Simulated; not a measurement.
**What a trial cell of CuO2 relaxes into**

All numbers below come from DFT r2SCAN, scalar-relativistic, plane waves, PAW. Cutoff 500 eV, Γ-centred k mesh, Gaussian smearing, no spin polarisation in the final step.

The start puts CuO2 on the beta-cristobalite structure type (Fd-3m, No. 227), with Cu in place of Si, at a guessed volume.

```
CELL_PARAMETERS angstrom
0.00000 3.41427 3.41427
3.41427 0.00000 3.41427
3.41427 3.41427 0.00000
ATOMIC_POSITIONS crystal
Cu 0.50000 0.50000 0.50000
Cu 0.75000 0.75000 0.75000
O 0.62500 0.62500 0.62500
O 0.12500 0.62500 0.62500
O 0.62500 0.62500 0.12500
O 0.62500 0.12500 0.62500
```

Cell and atoms relax at zero pressure; the relaxation can't lower the symmetry of the start. After a coarse first stage the cell is made exact in the group found at 0.06 Å.

The zero of energy is the elements' standard structures at the same level (O₂ as a molecule); no fitted shifts are applied.

Question: Describe the relaxed structure.

Answer: It keeps Fd-3m (No. 227). The result still has the beta-cristobalite structure. Conventional cell: a = 8.084 Å. Cu has 4 O at 1.75 Å; O is coordinated by 2 Cu at 1.75 Å.

```xyz
6
Lattice="0.0000 4.0419 4.0419 4.0419 0.0000 4.0419 4.0419 4.0419 0.0000" Properties=species:S:1:pos:R:3 pbc="T T T"
Cu    4.0419    4.0419    4.0419
Cu    6.0629    6.0629    6.0629
O     5.0524    5.0524    5.0524
O     5.0524    3.0314    3.0314
O     3.0314    3.0314    5.0524
O     3.0314    5.0524    3.0314
```

Question: What are its volume, energy, density and gap?

Answer: The volume per atom is 22.01 Å³, the density is 2.40 g/cm³ and the energy over the elements is 0.34 eV/atom. The gap on the 8×8×8 mesh is 0 eV (a metal).

The final run used a 8×8×8 mesh on its 6-atom cell and 0.10 eV smearing. The k mesh leaves about 4 meV/atom of noise in metals. Symmetry constrained the relaxation, so the result can be a saddle point.

Cost: 3 runs of about 2.6 core-minutes in all, on Arm Neoverse V1 (shared hosts).